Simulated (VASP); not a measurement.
Write the native input for VASP 6.6.1 that does the following.

```yaml
Task: relaxation of cell and atoms
Functional: PBE
Potentials_or_basis: VASP PAW PBE potentials, release 64 (Sm_3, O), 4f in core
Cutoff: 900 eV
k_mesh: 7 × 7 × 7
Occupations: fermi-dirac, width 0.05 eV
Spin: collinear spin, ferromagnetic start
Starting_moments: "[5.0, 0.0] μB"
Further_INCAR_settings: ALGO = Normal; EDIFF = 1e-07; IBRION = 2; EDIFFG = -0.01; NSW = 60; ISIF = 3
```

The structure of SmO lies in POSCAR:

```
SmO
1.0
    3.0798380500      0.0000000000      0.0000000000
    0.0000000000      3.0798380500      0.0000000000
    0.0000000000      0.0000000000      3.0798380500
Sm O
1 1
Direct
    0.0000000000      0.0000000000      0.0000000000
    0.5000000000      0.5000000000      0.5000000000
```

The cell comes from a database or a generator and needn't be the stable form of this composition.

One way to write it, as run:

INCAR

```
ALGO     = Normal         # electronic algorithm
EDIFF    = 1E-7           # SCF threshold, eV
EDIFFG   = -0.01          # ionic threshold
ENCUT    = 900            # plane-wave cutoff, eV
GGA      = PE             # functional
IBRION   = 2              # ionic algorithm
ISIF     = 3              # what is computed and relaxed
ISMEAR   = -1             # smearing method
ISPIN    = 2              # spin polarisation
LASPH    = T              # aspherical terms in the spheres
LCHARG   = F              # write CHGCAR
LMAXMIX  = 6              # l up to which the mixer works
LORBIT   = 11             # projections on sites
LREAL    = F              # projectors in reciprocal space
LWAVE    = F              # write WAVECAR
MAGMOM   = 5 0            # initial moments
NELM     = 100            # most SCF steps
NSW      = 60             # ionic steps
PREC     = Accurate       # precision mode
SIGMA    = 0.05           # smearing width, eV
```

KPOINTS

```
k-points
0
Gamma
  7 7 7
```

Potentials or basis: VASP PAW PBE potentials, release 64 (Sm_3, O), 4f in core.

Run with:

```bash
$ cat potpaw_PBE.64/Sm_3/POTCAR potpaw_PBE.64/O/POTCAR > POTCAR
$ mpirun -np 1 vasp_std > vasp.out
```

Results of the run:

| Quantity | Value |
| --- | --- |
| Relaxed volume | 14.09 Å³/atom |
| Relaxed cell | a = 3.043 Å, b = 3.043 Å, c = 3.043 Å, α = 90.00°, β = 90.00°, γ = 90.00° |
| Space group after relaxing (to 0.05 Å) | Pm-3m (No. 221) |
| Energy gained by relaxing | 7.5 meV/atom |
| Ionic steps | 3 |
| Pressure after relaxing | 0.0 GPa |
| Band gap on the k mesh | none (metal or under the smearing width) |
| Net moment | 0.00 μB per cell |
| Valence electrons inside the program's atomic spheres | Sm 9.32; O 4.95 |

Caveat: the magnetic or orbital state may not be the lowest; spin-orbit coupling is left out, which moves the levels of the heavy elements; the 4f electrons are frozen in the core as for a trivalent ion, so they carry no moment and show no levels.

Wall time 58 s on 1 thread of AMD EPYC 9R14 (Zen 4), on a shared host, peak memory 0.19 GiB.
